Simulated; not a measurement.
Na3BP2: ¹¹B NMR of the central transition

Cell: an entry of the Crystallography Open Database (COD) whose atoms were relaxed with PBE, the cell held.

Space group P2_1/c (No. 14); a = 6.9947, b = 9.2789, c = 9.1590 Å, β = 111.03°.

| site | Wyckoff | site symmetry | x | y | z |
| --- | --- | --- | --- | --- | --- |
| Na1 | 4e | 1 | 0.7368 | 0.7843 | 0.3177 |
| Na5 | 4e | 1 | 0.7785 | 0.0251 | 0.6102 |
| Na9 | 4e | 1 | 0.7578 | 0.4315 | 0.5236 |
| B | 4e | 1 | 0.2258 | 0.6712 | 0.1823 |
| P17 | 4e | 1 | 0.4467 | 0.5591 | 0.2317 |
| P21 | 4e | 1 | 0.9986 | 0.7768 | 0.1359 |

One atom of each set is listed.

Computed with an electronic-structure code: DFT, r2SCAN, plane waves and PAW, scalar-relativistic, 500 eV cutoff, Γ-centred 5×3×4 k-points, Fermi–Dirac smearing 0.02 eV.

¹¹B has I = 3/2 and Q = 40.59 mb (Pyykkö 2018); at 21.1 T its Larmor frequency is ν₀ = 288.3 MHz. Only the quadrupole interaction is simulated: positions count from each site's isotropic chemical shift, and J coupling is left out, as are shift anisotropy and dipolar coupling, which fast spinning averages.

Simulated pattern of one B site (fast magic-angle spinning, Gaussian broadening 0.1 kHz):

offset (kHz), height and a bar:
```
   -1.985          0 
   -1.905          3 #
   -1.825          6 ##
   -1.745          6 ##
   -1.666          6 ##
   -1.586          7 ##
   -1.506          7 ##
   -1.426          7 ##
   -1.346          8 ##
   -1.266         24 #######
   -1.187         74 ######################
   -1.107         71 #####################
   -1.027         53 ################
   -0.947         47 ##############
   -0.867         44 #############
   -0.787         43 #############
   -0.708         44 #############
   -0.628         46 ##############
   -0.548         50 ###############
   -0.468         58 #################
   -0.388         79 ########################
   -0.308        100 ##############################
   -0.229         43 #############
   -0.149          3 #
```

(1) Which |C_Q| and η does the pattern imply?

Results:

(1) The pattern spans 1.67 kHz before broadening and its centre of gravity is at -0.767 kHz, which fixes P_Q; the places of the horns and steps fix η. That gives P_Q = 2.97 MHz, |C_Q| = 2.97 MHz and η = 0.06. The sign of C_Q can't be read from the pattern.

At B V_zz points along the line of its two bonds (within 1°).

The run took 2.3 min of wall time (2.3 min of CPU time) and 2.6 GiB at its peak, on 1 thread of Intel Xeon Platinum 8488C (Sapphire Rapids) (x86_64; 16 cores open to the job, memory cap 3.0 GiB, no GPU), a shared host with a load of 0.5 a core.
